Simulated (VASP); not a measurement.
# CdO (Pm-3m) in VASP: further runs

The runs below take CdO through relaxation of cell and atoms, with PBE.

Everything below comes from runs of VASP 6.6.1. Logs are shortened: lines on timing, memory, paths and dates and some standing lists are left out, and cuts for length are marked.

### Step 1. The structure

Symmetry: Pm-3m, No. 221, cubic system. Conventional cell: a = 2.837 Å, b = 2.837 Å, c = 2.837 Å, α = 90.00°, β = 90.00°, γ = 90.00°. Around Cd (site symmetry m-3m) lie 8 O at 2.46 Å. Around O (site symmetry m-3m) lie 8 Cd at 2.46 Å.

The cell was built by a generator and needn't be a form met in nature.

### Step 2. Relaxation of cell and atoms, PBE, target pressure 75 GPa, at which the enthalpy is minimised

The input, INCAR:

```
  ALGO = Normal
  EDIFF = 1E-7
  EDIFFG = -0.002
  ENCUT = 520
  GGA = PE
  IBRION = 2
  ISIF = 3
  ISMEAR = 0
  LASPH = T
  LCHARG = F
  LREAL = F
  LWAVE = F
  NELM = 100
  NSW = 80
  PREC = Accurate
  PSTRESS = 750.0
  SIGMA = 0.1
```

The input, KPOINTS:

```
k-points
0
Gamma
  6 6 6
```

The input, POSCAR:

```
CdO
1.0
    2.8366973700      0.0000000000      0.0000000000
    0.0000000000      2.8366973700      0.0000000000
    0.0000000000      0.0000000000      2.8366973700
Cd O
1 1
Direct
    0.0000000000      0.0000000000      0.0000000000
    0.5000000000      0.5000000000      0.5000000000
```

Potentials or basis: VASP PAW PBE potentials, release 64 (Cd, O).

Run with:

```
> cat potpaw_PBE.64/Cd/POTCAR potpaw_PBE.64/O/POTCAR > POTCAR
> mpirun -np 1 vasp_std > vasp.out
```

OUTCAR:

```text
EDIFF = 1E-7
   EDIFFG = -0.002
   ENCUT = 520
   GGA = PE
   IBRION = 2
   ISIF = 3
   ISMEAR = 0
   LASPH = T
   LREAL = F
   NELM = 100
   NSW = 80
   PREC = Accurate
   PSTRESS = 750.0

 ion  position               nearest neighbor table
   1  0.000  0.000  0.000-   2 2.46   2 2.46   2 2.46   2 2.46   2 2.46   2 2.46   2 2.46   2 2.46

   2  0.500  0.500  0.500-   1 2.46   1 2.46   1 2.46   1 2.46   1 2.46   1 2.46   1 2.46   1 2.46

  LATTYP: Found a simple cubic cell.
 ALAT       =     2.8366973700

  Lattice vectors:

 A1 = (   2.8366973700,   0.0000000000,   0.0000000000)
 A2 = (   0.0000000000,   2.8366973700,   0.0000000000)
 A3 = (   0.0000000000,   0.0000000000,   2.8366973700)

Analysis of symmetry for initial positions (statically):
=====================================================================
 Subroutine PRICEL returns:
 Original cell was already a primitive cell.

 Routine SETGRP: Setting up the symmetry group for a
 simple cubic supercell.

 Subroutine GETGRP returns: Found 48 space group operations
 (whereof 48 operations were pure point group operations)
 out of a pool of 48 trial point group operations.

The static configuration has the point symmetry O_h .

Analysis of symmetry for dynamics (positions and initial velocities):
=====================================================================
 Subroutine PRICEL returns:
 Original cell was already a primitive cell.

 Routine SETGRP: Setting up the symmetry group for a
 simple cubic supercell.

 Subroutine GETGRP returns: Found 48 space group operations
 (whereof 48 operations were pure point group operations)
 out of a pool of 48 trial point group operations.

The dynamic configuration has the point symmetry O_h .

 Subroutine INISYM returns: Found 48 space group operations
 (whereof 48 operations are pure point group operations),
 and found     1 'primitive' translations

----------------------------------------------------------------------------------------

                                     Primitive cell

  volume of cell :      22.8265

  direct lattice vectors                    reciprocal lattice vectors
     2.836697370  0.000000000  0.000000000     0.352522624  0.000000000  0.000000000
     0.000000000  2.836697370  0.000000000     0.000000000  0.352522624  0.000000000
     0.000000000  0.000000000  2.836697370     0.000000000  0.000000000  0.352522624

  length of vectors
     2.836697370  2.836697370  2.836697370     0.352522624  0.352522624  0.352522624

  position of ions in fractional coordinates (direct lattice)
     0.000000000  0.000000000  0.000000000
[... 57 lines left out ...]
   total plane-waves  NPLWV =  13824
   dimension x,y,z NGX =    24 NGY =   24 NGZ =   24
   dimension x,y,z NGXF=    48 NGYF=   48 NGZF=   48
   ions per type =               1   1
   NGX,Y,Z   is equivalent  to a cutoff of  14.07, 14.07, 14.07 a.u.
   NGXF,Y,Z  is equivalent  to a cutoff of  28.13, 28.13, 28.13 a.u.
 SYSTEM =  unknown system
   PREC   = accura    normal or accurate (medium, high low for compatibility)
   ISTART =      0    job   : 0-new  1-cont  2-samecut
   ICHARG =      2    charge: 1-file 2-atom 10-const
   ISPIN  =      1    spin polarized calculation?
   LNONCOLLINEAR =      F non collinear calculations
   LSORBIT =      F    spin-orbit coupling
   LASPH  =      T    aspherical Exc in radial PAW
   ENCUT  =  520.0 eV  38.22 Ry    6.18 a.u.   5.27  5.27  5.27*2*pi/ulx,y,z
   NELM   =    100;   NELMIN=  2; NELMDL= -5     # of ELM steps
   EDIFF  = 0.1E-06   stopping-criterion for ELM
   LREAL  =      F    real-space projection
   EDIFFG = -.2E-02   stopping-criterion for IOM
   NSW    =     80    number of steps for IOM
   IBRION =      2    ionic relax: 0-MD 1-quasi-New 2-CG
   NFREE  =      1    steps in history (QN), initial steepest desc. (CG)
   ISIF   =      3    stress and relaxation
   ISYM   =      2    0-nonsym 1-usesym 2-fastsym
   POTIM  = 0.5000    time-step for ionic-motion
   TEBEG  =    0.0;   TEEND  =   0.0 temperature during run
   PSTRESS=  750.0 pullay stress
   NELECT =      18.0000    total number of electrons
   NUPDOWN=      -1.0000    fix difference up-down
   EMIN   =  10.00;   EMAX   =-10.00  energy-range for DOS
   EFERMI =   0.00;   METHOD = LEGACY
   ISMEAR =     0;   SIGMA  =   0.10  broadening in eV -4-tet -1-fermi 0-gaus
   EFERMI_NEDOS =   21; number of points for ismear=-14 and -15
   IALGO  =     38    algorithm
   IMIX   =      4    mixing-type and parameters
     AMIX     =   0.40;   BMIX     =  1.00
     AMIX_MAG =   1.60;   BMIX_MAG =  1.00
  volume/ion in A,a.u.               =      11.41        77.02
  Fermi-wavevector in a.u.,A,eV,Ry     =   1.512467  2.858149 31.124107  2.287557
  Thomas-Fermi vector in A             =   2.622388
   LORBIT       =      0    0 simple, 1 ext, 2 COOP (PROOUT), +10 PAW based schemes
   GGA     = PE    functional components
   LHFCALC =     F    Hartree Fock is set to
   AEXX    =    0.0000 exact exchange contribution
   IVDW    =     0    specifies the selected vdW correction
   LEPSILON=     F    determine dielectric tensor
   LRPA    =     F    only Hartree local field effects (RPA)
 conjugate gradient relaxation of ions
 non-spin polarized calculation
 Gauss-broadening in eV      SIGMA  =   0.10
  energy-cutoff  :      520.00
  volume of cell :       22.83
 maximum number of plane-waves:       630
 NGX is ok and might be reduce to    24
   NGX = 11   NGY = 11   NGZ = 11

--------------------------------------- Ionic step        1  -------------------------------------------

 number of electron      18.0000012 magnetization

 Free energy of the ion-electron system (eV)
  ---------------------------------------------------
  ext. energy  EPLUGINS =         0.00000000
  ---------------------------------------------------
  free energy    TOTEN  =        -6.80109235 eV

  energy without entropy =       -6.80003343  energy(sigma->0) =       -6.80056289

 E-fermi :   3.3708     XC(G=0): -12.5855

 val. band max:        3.2993847326   @ k =   0.5000   0.0000   0.0000
 cond. band min:       4.2067140863   @ k =   0.1667   0.0000   0.0000
 fundamental gap:      0.9073293537
 Fermi energy:         3.3708041062
[... 754 lines left out ...]
  energy  without entropy=       -6.0451464023  energy(sigma->0) =       -6.04563910

  enthalpy is  TOTEN    =         3.1395340950 eV   P V=        9.1856658963

[... ionic steps 4 to 13 ...]

--------------------------------------- Ionic step       14  -------------------------------------------

 number of electron      18.0000007 magnetization

------------------------ aborting loop because EDIFF is reached ----------------------------------------
[... 71 lines left out ...]
--------------------------------------- Ionic step       16  -------------------------------------------

 number of electron      18.0000007 magnetization

 Free energy of the ion-electron system (eV)
  ---------------------------------------------------
  ext. energy  EPLUGINS =         0.00000000
  ---------------------------------------------------
  free energy    TOTEN  =        -5.81122848 eV

  energy without entropy =       -5.81024534  energy(sigma->0) =       -5.81073691

 E-fermi :   5.3394     XC(G=0): -13.6832

 val. band max:        5.2709452393   @ k =   0.5000   0.0000   0.0000
 cond. band min:       6.8652776645   @ k =   0.1667   0.0000   0.0000
 fundamental gap:      1.5943324252
 Fermi energy:         5.3393903224
[... 351 lines left out ...]
  energy  without entropy=       -5.8102453391  energy(sigma->0) =       -5.81073691

  enthalpy is  TOTEN    =         3.1187269393 eV   P V=        8.9299554149

 reached required accuracy - stopping structural energy minimisation
```

OSZICAR:

```text
N       E                     dE             d eps       ncg     rms          rms(c)
DAV:   1     0.122716083986E+03    0.12272E+03   -0.10929E+04   536   0.145E+03
DAV:   2    -0.482517287414E+01   -0.12754E+03   -0.11677E+03   580   0.343E+02
DAV:   3    -0.879043685654E+01   -0.39653E+01   -0.39541E+01   590   0.680E+01
[... 129 lines left out ...]
DAV:   2    -0.581123289754E+01    0.25562E-04   -0.50824E-05   550   0.125E-01    0.183E-02
DAV:   3    -0.581122957568E+01    0.33219E-05   -0.71349E-06   615   0.523E-02    0.147E-02
DAV:   4    -0.581122876395E+01    0.81174E-06   -0.43217E-07   525   0.823E-03    0.467E-03
DAV:   5    -0.581122847426E+01    0.28969E-06   -0.42294E-08   275   0.267E-03    0.463E-04
DAV:   6    -0.581122847561E+01   -0.13540E-08   -0.66612E-09   260   0.139E-03
  16 F= 0.31187269E+01 E0= 0.31192185E+01  d E =-.156909E-03
```

Wall time 53 s (1 thread of Intel Xeon Platinum 8488C (Sapphire Rapids), shared host); peak memory 0.15 GiB.

Results:

```yaml
Free_energy: -5.8112 eV
Relaxed_volume: 9.54 Å³/atom
Relaxed_cell: a = 2.672 Å, b = 2.672 Å, c = 2.672 Å, α = 90.00°, β = 90.00°, γ = 90.00°
Space_group_after_relaxing_to_0.05_Å: Pm-3m (No. 221)
Energy_change_on_relaxing_the_enthalpy_is_what_falls: +494.9 meV/atom
Ionic_steps: 16
Pressure_after_relaxing: 75.0 GPa
Band_gap_on_the_k_mesh: none (metal or under the smearing width)
```

The path:
| step | energy change (eV) | largest force (eV/Å) | pressure (GPa) | volume (Å³) |
| --- | --- | --- | --- | --- |
| 1 | 0.0000 | 0.0000 | 18.17 | 22.83 |
| 2 | 12.6178 | 0.0000 | 633.10 | 11.89 |
| 3 | 0.7550 | 0.0000 | 63.10 | 19.62 |
| 4 | 0.8815 | 0.0000 | 69.55 | 19.32 |
| 5 | 0.9919 | 0.0000 | 75.09 | 19.07 |
| 6 | 0.9591 | 0.0000 | 73.43 | 19.14 |
| 7 | 0.9615 | 0.0000 | 73.58 | 19.14 |
| 8 | 0.9686 | 0.0000 | 73.94 | 19.12 |
| 9 | 0.9688 | 0.0000 | 73.92 | 19.12 |
| 10 | 0.9691 | 0.0000 | 73.96 | 19.12 |
| 11 | 0.9699 | 0.0000 | 74.00 | 19.12 |
| 12 | 0.9715 | 0.0000 | 74.08 | 19.12 |
| 13 | 0.9747 | 0.0000 | 74.24 | 19.11 |
| 14 | 0.9811 | 0.0000 | 74.56 | 19.10 |
| 15 | 0.9939 | 0.0000 | 75.20 | 19.07 |
| 16 | 0.9899 | 0.0000 | 74.99 | 19.08 |

Final structure:
```
Cd O
1.0
     2.67198    0.00000    0.00000
     0.00000    2.67198    0.00000
     0.00000    0.00000    2.67198
Cd O
1 1
Direct
  0.00000 0.00000 0.00000
  0.50000 0.50000 0.50000
```

Caveat: the k mesh is coarse (spacing up to 0.37 Å⁻¹), so the values aren't converged; the cell is relaxed towards a set pressure, so the enthalpy falls and the energy may rise; the volume moved by over 15 % at a fixed basis, so the end points are rough.

### Step 3. Relaxation of cell and atoms, PBE, target pressure 75 GPa, at which the enthalpy is minimised

This run uses another cell than the first one, of 9.54 Å³/atom, 0.836 times its volume.

INCAR is that of step 2.

KPOINTS is that of step 2.

The input, POSCAR:

```
CdO                                     
1.0
    2.6719779498     -0.0000000000      0.0000000000
   -0.0000000000      2.6719779498     -0.0000000000
   -0.0000000000     -0.0000000000      2.6719779498
  Cd              O             
     1     1
Direct
     0.0000000000000000    0.0000000000000000    0.0000000000000000
     0.5000000000000000    0.5000000000000000    0.5000000000000000
```

Potentials or basis: VASP PAW PBE potentials, release 64 (Cd, O).

Run with:

```
> cat potpaw_PBE.64/Cd/POTCAR potpaw_PBE.64/O/POTCAR > POTCAR
> mpirun -np 1 vasp_std > vasp.out
```

Run time: 11 s. Hardware: 1 thread of Intel Xeon Platinum 8488C (Sapphire Rapids), shared host; peak memory 0.12 GiB.

Results (log left out):

| Property | Result |
| --- | --- |
| Free energy | -5.8101 eV |
| Relaxed volume | 9.54 Å³/atom |
| Relaxed cell | a = 2.673 Å, b = 2.673 Å, c = 2.673 Å, α = 90.00°, β = 90.00°, γ = 90.00° |
| Space group after relaxing (to 0.05 Å) | Pm-3m (No. 221) |
| Energy change on relaxing (the enthalpy is what falls) | -2.9 meV/atom |
| Ionic steps | 3 |
| Pressure after relaxing | 75.0 GPa |
| Band gap on the k mesh | none (metal or under the smearing width) |

Step by step:
```tsv
step	energy change (eV)	largest force (eV/Å)	pressure (GPa)	volume (Å³)
1	0.0000	0.0000	75.29	19.08
2	-0.0226	0.0000	74.15	19.12
3	-0.0058	0.0000	75.02	19.09
```

Final structure:
```yaml
crystal:
  lattice:
    - [2.67256, 0.00000, 0.00000]
    - [0.00000, 2.67256, 0.00000]
    - [0.00000, 0.00000, 2.67256]
  atoms:
    - { symbol: Cd, position: [0.00000, 0.00000, 0.00000] }
    - { symbol: O, position: [0.50000, 0.50000, 0.50000] }
```

Levels at points of the mesh, in eV from the Fermi level:
```
           k point  band 7  band 8  band 9  band 10  band 11  band 12
(0.00, 0.00, 0.00)   -1.92   -1.92   -1.92    -0.50    15.80    15.80
(0.50, 0.00, 0.00)   -4.71   -0.07   -0.07     5.48     7.61    14.94
(0.50, 0.50, 0.00)   -5.63   -5.63   -0.93     4.59    10.79    10.79
(0.50, 0.50, 0.50)   -0.80   -0.80   -0.80     6.06     6.06     6.06
```

Caveat: the k mesh is coarse (spacing up to 0.39 Å⁻¹), so the values aren't converged; the cell is relaxed towards a set pressure, so the enthalpy falls and the energy may rise.

### Step 4. Relaxation of cell and atoms, PBE, target pressure 75 GPa, at which the enthalpy is minimised

This run uses another cell than the first one, of 9.54 Å³/atom, 0.836 times its volume.

INCAR is that of step 3.

KPOINTS is that of step 3.

The input, POSCAR:

```
CdO                                     
1.0
    2.6725588812      0.0000000000     -0.0000000000
   -0.0000000000      2.6725588812      0.0000000000
    0.0000000000      0.0000000000      2.6725588812
  Cd              O             
     1     1
Direct
     0.0000000000000000    0.0000000000000000    0.0000000000000000
     0.5000000000000000    0.5000000000000000    0.5000000000000000
```

Potentials or basis: VASP PAW PBE potentials, release 64 (Cd, O).

Run with:

```
> cat potpaw_PBE.64/Cd/POTCAR potpaw_PBE.64/O/POTCAR > POTCAR
> mpirun -np 1 vasp_std > vasp.out
```

OUTCAR:

```text
EDIFF = 1E-7
   EDIFFG = -0.002
   ENCUT = 520
   GGA = PE
   IBRION = 2
   ISIF = 3
   ISMEAR = 0
   LASPH = T
   LREAL = F
   NELM = 100
   NSW = 80
   PREC = Accurate
   PSTRESS = 750.0

 ion  position               nearest neighbor table
   1  0.000  0.000  0.000-   2 2.31   2 2.31   2 2.31   2 2.31   2 2.31   2 2.31   2 2.31   2 2.31

   2  0.500  0.500  0.500-   1 2.31   1 2.31   1 2.31   1 2.31   1 2.31   1 2.31   1 2.31   1 2.31

  LATTYP: Found a simple cubic cell.
 ALAT       =     2.6725588812

  Lattice vectors:

 A1 = (   2.6725588812,   0.0000000000,   0.0000000000)
 A2 = (   0.0000000000,   2.6725588812,   0.0000000000)
 A3 = (   0.0000000000,   0.0000000000,   2.6725588812)

Analysis of symmetry for initial positions (statically):
=====================================================================
 Subroutine PRICEL returns:
 Original cell was already a primitive cell.

 Routine SETGRP: Setting up the symmetry group for a
 simple cubic supercell.

[... 177 lines left out ...]
      5      -1.4423      2.00000
      6      -1.4423      2.00000
      7       3.4130      2.00000
      8       3.4130      2.00000
      9       3.4130      2.00000
     10       4.8354      2.00000
     11      21.1313      0.00000
     12      21.1313      0.00000
     13      24.8572      0.00000
[... 290 lines left out ...]
  band No.  band energies     occupation
      1     -11.0872      2.00000
      2      -4.7975      2.00000
      3      -4.7975      2.00000
      4      -4.7975      2.00000
      5      -0.6973      2.00000
      6      -0.6973      2.00000
      7       4.5326      2.00000
      8       4.5326      2.00000
      9       4.5326      2.00000
     10      11.3892      0.00000
     11      11.3892      0.00000
     12      11.3892      0.00000
     13      18.5742      0.00000

------------------------ aborting loop because EDIFF is reached ----------------------------------------

  FORCE on cell =-STRESS in cart. coord.  units (eV):
  Direction    XX          YY          ZZ          XY          YZ          ZX
  --------------------------------------------------------------------------------------
  -------------------------------------------------------------------------------------
  Total        8.9361361      8.9361361      8.9361361     -0.0000000      0.0000000      0.0000000
  in kB      750.0297859    750.0297859    750.0297859     -0.0000000      0.0000000      0.0000000
  external PRESSURE =       0.0297859 kB  Pullay stress =     750.0000000 kB

 VOLUME and BASIS-vectors are now :
 -----------------------------------------------------------------------------
  energy-cutoff  :      520.00
  volume of cell :       19.09
      direct lattice vectors                 reciprocal lattice vectors
     2.672558881  0.000000000  0.000000000     0.374173234  0.000000000  0.000000000
     0.000000000  2.672558881  0.000000000     0.000000000  0.374173234  0.000000000
     0.000000000  0.000000000  2.672558881     0.000000000  0.000000000  0.374173234

 POSITION                                       TOTAL-FORCE (eV/Angst)
 -----------------------------------------------------------------------------------
      0.00000      0.00000      0.00000         0.000000      0.000000      0.000000
      1.33628      1.33628      1.33628         0.000000      0.000000      0.000000
 -----------------------------------------------------------------------------------
    total drift:                               -0.000000      0.000000      0.000000

  FREE ENERGIE OF THE ION-ELECTRON SYSTEM (eV)
  ---------------------------------------------------
  free  energy   TOTEN  =        -5.8100776595 eV

  energy  without entropy=       -5.8090944911  energy(sigma->0) =       -5.80958608

  enthalpy is  TOTEN    =         3.1257035734 eV   P V=        8.9357812330

 reached required accuracy - stopping structural energy minimisation
```

OSZICAR:

```text
N       E                     dE             d eps       ncg     rms          rms(c)
DAV:   1     0.125888554905E+03    0.12589E+03   -0.11310E+04   560   0.151E+03
DAV:   2    -0.418335003290E+01   -0.13007E+03   -0.12242E+03   580   0.355E+02
DAV:   3    -0.785157954821E+01   -0.36682E+01   -0.36593E+01   580   0.662E+01
DAV:   4    -0.785970865581E+01   -0.81291E-02   -0.81289E-02   570   0.316E+00
DAV:   5    -0.785972538328E+01   -0.16727E-04   -0.16727E-04   600   0.136E-01    0.148E+01
DAV:   6    -0.581276539696E+01    0.20470E+01   -0.49582E+00   651   0.489E+01    0.140E+01
DAV:   7    -0.583773664795E+01   -0.24971E-01   -0.76051E-01   520   0.949E+00    0.777E+00
DAV:   8    -0.581574291268E+01    0.21994E-01   -0.92627E-02   525   0.342E+00    0.980E-01
DAV:   9    -0.580997977026E+01    0.57631E-02   -0.11545E-02   692   0.178E+00    0.128E-01
DAV:  10    -0.581007091891E+01   -0.91149E-04   -0.95457E-04   520   0.349E-01    0.465E-02
DAV:  11    -0.581007619456E+01   -0.52757E-05   -0.16976E-05   575   0.403E-02    0.202E-02
DAV:  12    -0.581007784446E+01   -0.16499E-05   -0.37925E-07   535   0.897E-03    0.286E-03
DAV:  13    -0.581007772781E+01    0.11665E-06   -0.28034E-08   280   0.205E-03    0.115E-03
DAV:  14    -0.581007765955E+01    0.68261E-07   -0.11917E-08   265   0.132E-03
   1 F= 0.31257036E+01 E0= 0.31261952E+01  d E =0.312570E+01
```

CONTCAR:

```text
CdO
   1.00000000000000
     2.6725588812000001    0.0000000000000000    0.0000000000000000
     0.0000000000000000    2.6725588812000001    0.0000000000000000
     0.0000000000000000    0.0000000000000000    2.6725588812000001
  Cd              O
     1     1
Direct
     0.0000000000000000    0.0000000000000000    0.0000000000000000
     0.5000000000000000    0.5000000000000000    0.5000000000000000

  0.00000000E+00  0.00000000E+00  0.00000000E+00
  0.00000000E+00  0.00000000E+00  0.00000000E+00
```

Run time: 4.9 s. Hardware: 1 thread of Intel Xeon Platinum 8488C (Sapphire Rapids), shared host; peak memory 0.12 GiB.

What came out:

* Free energy: -5.8101 eV
* Pressure after relaxing: 75.0 GPa
* Band gap on the k mesh: none (metal or under the smearing width)

Final structure:
```
Cd O
1.0
     2.67256    0.00000    0.00000
     0.00000    2.67256    0.00000
     0.00000    0.00000    2.67256
Cd O
1 1
Direct
  0.00000 0.00000 0.00000
  0.50000 0.50000 0.50000
```

Caveat: the k mesh is coarse (spacing up to 0.39 Å⁻¹), so the values aren't converged; the relaxation stopped at its first step, so nothing moved; the cell is relaxed towards a set pressure, so the enthalpy falls and the energy may rise.
